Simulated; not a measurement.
**NiO, a known structure type with other elements, at an estimated volume**

```yaml
crystal:
  lattice:
    - [0.00000, 2.04571, 2.04571]
    - [2.04571, 0.00000, 2.04571]
    - [2.04571, 2.04571, 0.00000]
  atoms:
    - { symbol: Ni, position: [0.00000, 0.00000, 0.00000] }
    - { symbol: O, position: [0.50000, 0.50000, 0.50000] }
```

Single point with PBE0, collinear spin. Cutoff 420 eV, PAW datasets, 7×7×7 Γ-centred k mesh, fermi-dirac filling (width 0.1 eV).

Magnetic state (reached from a saved solution, and it need not be the lowest): Ni1 up.

Question: Which orbitals make up the band edges?

Answer: Within 0.7 eV of the edges, the states project mainly on O p (67 %) and Ni d (32 %) below the gap and on Ni d (91 %) above it.

Question: Metal or insulator? Give the gap.

Answer: The gap on the k mesh is 3.70 eV; the mesh may miss the band edges, so the true gap of this level can be smaller.

Question: Is the cell too large or too small?

Answer: The pressure is 18.3 GPa (compression positive), so with the atoms held at these fractions the cell would first expand.

Question: How large are the moments?

Answer: Ni1 +1.75 μB of spin moment in Bader basins; net size 2.00 μB a cell.

Question: Give the Bader charges.

Answer: Bader charges in e: Ni +1.31, O -1.31. In the mean Ni gives up most and O takes most.

Origin: a known structure type with other elements, at an estimated volume, so it need not be a known compound. Caveats: an odd or shifted mesh can miss the band edges, so this level's true gap may be smaller; atoms or cell far from equilibrium; gaps of Fe, Co and Ni magnets come out low on these datasets; the exchange threshold is loose for a stress; the SCF threshold is loose for a stress.

The run behind this (2 atoms in its input) took 66 s on 2 threads (processor not recorded). The program was a development build.
